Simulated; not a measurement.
**A C vacancy in 4H-SiC, 255 atoms, charge −2 (k site)**

All numbers come from an electronic-structure code (PAW, plane waves, no spin–orbit coupling) at the single k point (¼, ¼, ¼) without its symmetry partners. The atoms were relaxed with PBEsol in a fixed cell; other functionals are single points on those atoms unless said otherwise. The valence top and gap of the host come from its small cell on a dense mesh, with the band extrema sought between the mesh points, lined up by the mean potential, PBEsol gap 2.12 eV, HSE06 gap 3.14 eV. The charge correction uses an assumed dielectric constant of 9.7.

Cell: a = 12.312 Å, b = 10.663 Å, c = 20.152 Å, α = 90.00°, β = 90.00°, γ = 90.00°.

Nearest atoms after relaxation, from the placed atom (for vacancies from the middle of the vacant sites): Si at 1.64 Å, Si at 1.65 Å, Si at 1.77 Å, Si at 1.79 Å, C at 2.96 Å, C at 2.96 Å, C at 3.04 Å, C at 3.05 Å.

Chemical potentials μ are those of reference phases of the elements at zero temperature by the same functional (the usual solids, diamond for C, grey Sn, and the molecules H2, N2, O2, F2, Cl2, Br2 and S8).

```
functional  E(defect) − E(host) − Σ nμ + q·E_VBM (eV)  monopole (eV)  alignment (eV)  formation energy at E_F = VBM (eV)  moment (μB)             wall time, shared host
    PBEsol                                       8.19           0.53           -0.02                                8.70  0 (no spin)  68 s on NVIDIA GB300 (relaxation)
```

(1) Estimate the formation energy and moment that HSE06 gives on these atoms.

HSE06 one-electron levels near the gap (the ten most localised at most), from the host's valence top, not corrected for the charge's images:

```tsv
level (eV)	spin	filling	atoms sharing it	element of the atom with most weight
-0.29	both	2.00	175.7	spread
-0.24	both	2.00	173.1	spread
-0.13	both	2.00	115.6	spread
2.01	both	2.00	13.4	Si
2.09	both	2.00	12.6	Si
3.36	both	0.00	116.1	spread
3.43	both	0.00	99.3	spread
```

All elements are taken at their own reference at once; growth conditions shift these energies, within the limits that competing phases set.

One k point and a cell of this size can leave errors of several tenths of an eV in such numbers.

Results:

(1) 10.77 eV at E_F = VBM (10.24 eV before the monopole term 0.53 eV and the alignment 0.00 eV), moment 0 (no spin).
